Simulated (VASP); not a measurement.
RuF5:

```
Ru F
1.0
    -2.56446    2.56446    2.91582
     2.56446   -2.56446    2.91582
     2.56446    2.56446   -2.91582
Ru F
1 5
Direct
  0.00000 0.00000 0.00000
  0.50000 0.83683 0.33683
  0.50000 0.16317 0.66317
  0.16317 0.50000 0.66317
  0.83683 0.50000 0.33683
  0.50000 0.50000 0.00000
```

The cell was built by a generator and needn't be a form met in nature.

- Program: VASP 6.6.1
- Task: relaxation of cell and atoms
- Functional: PBE
- Potentials or basis: VASP PAW PBE potentials, release 64 (Ru_pv, F)
- Cutoff: 520 eV
- k mesh: 4 × 4 × 4
- Occupations: gaussian, width 0.15 eV
- Spin: no spin polarisation

At the start: pressure 16.6 GPa; volume 12.78 Å³/atom.

Q: Where does the relaxation end?

A: Over 18 steps the energy falls by 346.0 meV/atom and the volume is 12.03 Å³/atom (-5.9 %); space group I4/mmm (No. 139, to 0.05 Å).

The path:
| step | energy change (eV) | largest force (eV/Å) | pressure (GPa) | volume (Å³) |
| --- | --- | --- | --- | --- |
| 1 | 0.0000 | 0.8470 | 16.59 | 76.70 |
| 2 | -1.0415 | 0.4542 | -5.87 | 91.95 |
| 3 | -1.0704 | 0.3978 | -2.75 | 89.20 |
| 4 | -1.0708 | 0.4392 | -3.34 | 89.46 |
| 5 | -1.2390 | 0.0383 | -2.80 | 86.67 |
| 6 | -1.4908 | 0.9354 | 0.37 | 81.00 |
| 7 | -1.0196 | 4.2141 | 16.54 | 69.44 |
| 8 | -1.5200 | 1.2197 | 1.00 | 79.72 |
| 9 | -1.5946 | 1.1389 | 0.78 | 78.94 |
| 10 | -1.7968 | 1.0312 | 0.65 | 76.50 |
| 11 | -1.9748 | 0.9878 | 4.03 | 71.21 |
| 12 | -1.9798 | 0.9693 | 3.22 | 71.97 |
| 13 | -2.0375 | 0.5472 | 0.49 | 72.99 |
| 14 | -2.0550 | 0.3040 | -0.99 | 73.72 |
| 15 | -2.0571 | 0.2212 | -1.69 | 74.07 |
| 16 | -2.0570 | 0.1864 | -1.83 | 74.17 |
| 17 | -2.0654 | 0.1011 | -1.68 | 73.67 |
| 18 | -2.0758 | 0.0031 | -0.08 | 72.16 |

Final structure:
```xyz
6
Lattice="-2.8864 2.8864 2.1655 2.8864 -2.8864 2.1655 2.8864 2.8864 -2.1655" Properties=species:S:1:pos:R:3 pbc="T T T"
Ru    0.0000    0.0000    0.0000
F     2.0265    0.0000    2.1655
F     0.8598    2.8864    0.0000
F     2.8864    0.8598    0.0000
F     0.0000    2.0265    2.1655
F     0.0000    0.0000    2.1655
```

Caveat: the k mesh is coarse (spacing up to 0.43 Å⁻¹), so the values aren't converged; an odd number of electrons without spin polarisation forces a metal; a magnetic or distorted state may lie lower; the relaxation stopped at a loose force limit of 0.08 eV/Å, so its end isn't a converged minimum.

Run time: the PBE cell relaxation behind this (6 atoms in its input) took 4.6 min of wall time on one MPI rank of Intel Xeon Platinum 8375C (Ice Lake). Command: `mpirun -np 1 vasp_std > vasp.out`. The host was shared with other jobs.
